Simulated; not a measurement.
Method: DFT PBE, scalar-relativistic, plane waves, PAW. All cells share a 420 eV cutoff and Γ-centred k meshes spaced about 0.3 Å⁻¹ or finer (0.25 for metals, 2π included). No spin polarisation in the final relaxations.

All energies are static (0 K, no zero-point motion). All come from trial cells, and lower structures may exist.

Problem. These unrelaxed guesses for YSF are each relaxed within their symmetry. Order them by the energy at which they end, lowest first.
1.

```xyz
6
Lattice="4.1378 0.0000 0.0000 0.0000 4.1378 0.0000 0.0000 0.0000 6.7343" Properties=species:S:1:pos:R:3 pbc="T T T"
Y     0.0000    2.0689    4.5120
Y     2.0689    0.0000    2.2223
S     0.0000    2.0689    1.1785
S     2.0689    0.0000    5.5558
F     0.0000    0.0000    0.0000
F     2.0689    2.0689    0.0000
```

2.

```xyz
3
Lattice="3.9866 0.0000 0.0000 0.0000 3.9866 0.0000 0.0000 0.0000 4.4174" Properties=species:S:1:pos:R:3 pbc="T T T"
Y     1.9933    1.9933    1.0986
S     0.0000    0.0000    3.4871
F     1.9933    1.9933    3.6642
```

3.

```xyz
6
Lattice="-1.9893 1.9893 7.7458 1.9893 -1.9893 7.7458 1.9893 1.9893 -7.7458" Properties=species:S:1:pos:R:3 pbc="T T T"
Y     0.0000    0.0000   10.4775
Y     0.0000    0.0000    5.0141
S     0.0000    0.0000    2.0680
S     0.0000    0.0000   13.4235
F     0.0000    1.9893    0.0000
F     1.9893    0.0000    0.0000
```

Solution. 1 (ends in P4/nmm, 0 meV/atom), 2 (ends in P4/mmm, 71 meV/atom), 3 (ends in I4/mmm, 119 meV/atom).

With atoms moved at random, P4/nmm and P4/mmm came back. Without a clear test, and held by symmetry: I4/mmm. The part of the Crystallography Open Database at hand lists YSF in space group No. 194, which no cell shown has. Some candidate types were left out of the draw beforehand, so a known form may be missing.

Timing: 6 of the runs behind this (PBE cell relaxation; inputs of 3 to 6 atoms) took 15 to 98 s of wall time each (median 26 s), on one thread of Arm Neoverse V2. Launch command: `dft run input.yaml --threads 1 --pin off --max-ram 2560MiB --backend cpu --events-out ev --progress --plain --runs-dir out`. The hosts were shared, and the program was a development build.
